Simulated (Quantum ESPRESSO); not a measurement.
CuO under changes of volume

One of the cells (12.605 Å³/atom); the others are scaled copies at fixed shape and fractional positions:

```
Cu O
1.0
     0.00000    2.32725    2.32725
     2.32725    0.00000    2.32725
     2.32725    2.32725    0.00000
Cu O
1 1
Direct
  0.00000 0.00000 0.00000
  0.25000 0.25000 0.25000
```

Measurements of this composition are mostly on another form, of space group No. 15.

| Property | Result |
| --- | --- |
| Program | Quantum ESPRESSO 7.5 |
| Functional | rev-vdW-DF2 |
| Potentials or basis | unnamed-code NC SR PBE |
| Cutoff | 1252 eV |
| Density cutoff | 5007 eV |
| k mesh | 10 × 10 × 10 |
| Occupations | fermi-dirac, width 0.05 eV |
| Spin | no spin polarisation |

```tsv
volume (Å³/atom)	energy over the lowest point (meV/atom)	pressure (GPa)
11.848	0.00	-6.4
12.100	12.01	-8.7
12.353	27.46	-10.8
12.605	45.92	-12.6
12.857	67.04	-14.2
13.109	90.49	-15.6
13.361	?	?
```

Problem. What does the run at 13.361 Å³/atom give?

Solution. Energy over the lowest point 115.97 meV/atom; pressure -16.8 GPa.

Worked out: A Birch-Murnaghan fit of order 3 (a polynomial in V^(-2/3)) to the other rows has no minimum within the range. It gives 116.03 meV/atom at 13.361 Å³/atom, against the run's 115.97, and -dE/dV = -16.8 GPa, against -16.8.

Energies are extrapolated to zero smearing.

Caveats: the potentials were made for another functional, which shifts forces and pressure; an odd number of electrons without spin polarisation forces a metal; a magnetic or distorted state may lie lower; the run has no spin polarisation.

Time and hardware: 7 timed runs behind this (rev-vdW-DF2 single point; inputs of 2 atoms) took 86 to 89 s of wall time each (median 87 s), on one thread of Arm Neoverse V2. Launch command: `OMP_NUM_THREADS=1 pw.x -in pw.in > pw.out`. The hosts were shared with other jobs.
